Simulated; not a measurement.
NaTmI4: competing structures

These are results of an electronic-structure code, DFT PBE, scalar-relativistic, plane waves, PAW, and for the lanthanide a 4f-in-core norm-conserving potential, not measurements. All cells share a 690 eV cutoff and Γ-centred k meshes spaced at most about 0.3 Å⁻¹ (about 0.25 or finer for metals, 2π included). No spin polarisation.

Formation energies are uncorrected and refer to the elements' standard structures at the same level.

All energies are static (0 K, no zero-point motion). Larger cells and other orderings weren't all tried, so the list isn't exhaustive. Weakly bound directions are ill-defined at this level, which has no dispersion term (P4/mmm at 38.3 Å³/atom, P6/mmm), and this can change margins and order among such cells. These runs have no spin–orbit coupling, which can matter for I. Kohn–Sham gaps at this level usually fall short of measured ones. The missing spin–orbit coupling can work the other way here. The zero gap of P6/mmm, F-43m may come from the functional, which often closes small gaps. The reference form of I is held partly by dispersion forces, which this level lacks.

Invented guesses were relaxed alike, and ends that match in structure were merged. ΔE counts from the first row. Coordination counts I atoms around Na and Tm (those within 1.25 times the shortest such distance or 1.15 times the sum of covalent radii, 1.27 where that leaves under three; the shortest distance is added where it exceeds 1.18 times the sum of covalent radii). The ends were matched against large subsets of the Crystallography Open Database and the Materials Project, so a missing match doesn't prove that a structure is unreported.

| # | reached from | type and space group | atoms | Å³/atom | coordination | ΔE (meV/atom) | gap on mesh (eV) | in databases |
| --- | --- | --- | --- | --- | --- | --- | --- | --- |
| 1 | Mg4SiGe type (P4/mmm) | P4/mmm (No. 123) | 6 | 38.2 | Na 8, Tm 8 | 0 | 1.11 | no match |
| 2 | MnFeSi4 type (P4/mmm) | P4/mmm (No. 123) | 6 | 38.3 | Na 8, Tm 8 | 266 | 0.00 | no match |
| 3 | random cell | P6/mmm (No. 191) | 6 | 47.0 | Na 6, Tm 6 | 708 | 0.00 | no match |
| 4 | PrDyAl4 type (F-43m) | F-43m (No. 216) | 6 | 41.8 | Na 12 from 4.2 Å, Tm 12 from 4.1 Å | 1329 | 0.00 | no match |

The lowest: Space group P4/mmm (No. 123), tetragonal, a = 5.380 Å, c = 7.910 Å. Around Na lie 8 I at 3.43 Å; Tm is surrounded by 8 I at 3.26 Å; I is surrounded by 2 Tm at 3.26 Å, 2 Na at 3.43 Å, 5 I at 3.67–3.80 Å and 1 I at 4.24 Å. Its energy over the elements is −1.128 eV/atom. A negative formation energy is needed for stability but isn't enough: competing phases decide. An observed structure of this formula, if there is one, may be missing.

```xyz
6
Lattice="5.3802 0.0000 0.0000 0.0000 5.3802 0.0000 0.0000 0.0000 7.9097" Properties=species:S:1:pos:R:3 pbc="T T T"
Na    2.6901    2.6901    3.9549
Tm    0.0000    0.0000    0.0000
I     2.6901    0.0000    6.0755
I     0.0000    2.6901    1.8342
I     2.6901    0.0000    1.8342
I     0.0000    2.6901    6.0755
```

The second: Space group P4/mmm (No. 123), tetragonal, a = 3.749 Å, c = 16.358 Å. Na has 8 I at 3.36 Å and 4 Na at 3.75 Å; Tm is surrounded by 8 I at 3.22 Å and 4 Tm at 3.75 Å; I on its first site is surrounded by 4 Na at 3.36 Å, 4 I at 3.75 Å and 2 I at 4.13–4.28 Å; around I on its second site lie 4 Tm at 3.22 Å, 5 I at 3.66–3.75 Å and 1 I at 4.28 Å. Counting I atoms around Na and Tm, the first and the second both have Na 8, Tm 8. Cells relaxed within their symmetry can be saddle points. Some types were kept out of the candidates beforehand, so the set may lack a known form.

The lanthanide is trivalent by construction, without f bands, f moments or other valences. The reference runs of the other elements, and any phases without the lanthanide, used 420 eV, which shifts energies against them by under 10 meV/atom. The lanthanide's reference is the lowest of its hcp, dhcp and fcc cells.
